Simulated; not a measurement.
**From a trial cell to the properties of BaCeO₃ (perovskite structure)**

Method: HSE06, scalar-relativistic; no spin polarisation; PAW, 420 eV, Γ-centred 4×4×4 mesh, 0.05 eV Gaussian smearing; PAW files: the program's generated set soft_2.

The compound is reported in the structure type of the start. The ideal cubic cell shuts out tilts of the octahedra, which such structures often take.

The first cell:

```yaml
crystal:
  lattice:
    - [4.39154, 0.00000, 0.00000]
    - [0.00000, 4.39154, 0.00000]
    - [0.00000, 0.00000, 4.39154]
  atoms:
    - { symbol: Ba, position: [0.00000, 0.00000, 0.00000] }
    - { symbol: Ce, position: [0.50000, 0.50000, 0.50000] }
    - { symbol: O, position: [0.00000, 0.50000, 0.50000] }
    - { symbol: O, position: [0.50000, 0.50000, 0.00000] }
    - { symbol: O, position: [0.50000, 0.00000, 0.50000] }
```

The steps in volume:

```tsv
run	level	k-mesh	kind	V (Å³/atom)	P (GPa)	E − E(final) (meV/atom)	gap on the mesh (eV)
1	PBE+U	4×4×4	fixed cell	16.94	7.8	–	2.95
2	PBE+U	4×4×4	fixed cell	17.82	1.0	–	2.84
3	PBE+U	4×4×4	fixed cell	17.98	0.0	–	2.82
4	HSE06	4×4×4	fixed cell	17.98	-4.4	9.5	4.21
5	HSE06	4×4×4	fixed cell	17.45	-0.9	0.4	4.29
6	HSE06	4×4×4	fixed cell	17.32	0.0	0.0	4.31
```

The volume is at zero pressure for this level.

The final structure (symmetry read at 0.01 Å). It takes space group Pm-3m (No. 221, cubic). The conventional cell has a = 4.424 Å, b = 4.424 Å, c = 4.424 Å, α = 90.00°, β = 90.00°, γ = 90.00°. Ba (site symmetry m-3m) has 12 O at 3.13 Å as nearest neighbours. Ce (site symmetry m-3m) is surrounded by 6 O at 2.21 Å. O (site symmetry 4/mmm) has 2 Ce at 2.21 Å as nearest neighbours. (Neighbours are counted to 15 % beyond the shortest distance.)

The PBE+U rows use U_eff = 5 eV on Ce 4f.

At the final geometry the gap, band path included, is 4.31 eV. The equation of state gives B0 = 130 GPa. The runs in the table took roughly 4 core-minutes.

**Reading the result.**

Within 0.6 eV of the edges the projected states are 83 % O 2p at the top of the valence band and 96 % Ce 4f at the bottom of the conduction band. Crossing the gap moves an electron from the anion's filled p shell to the metal's empty orbitals, as in ionic insulators.

Spin–orbit coupling, which matters for such heavy elements, is left out. Pressures of hybrids are less tightly converged.
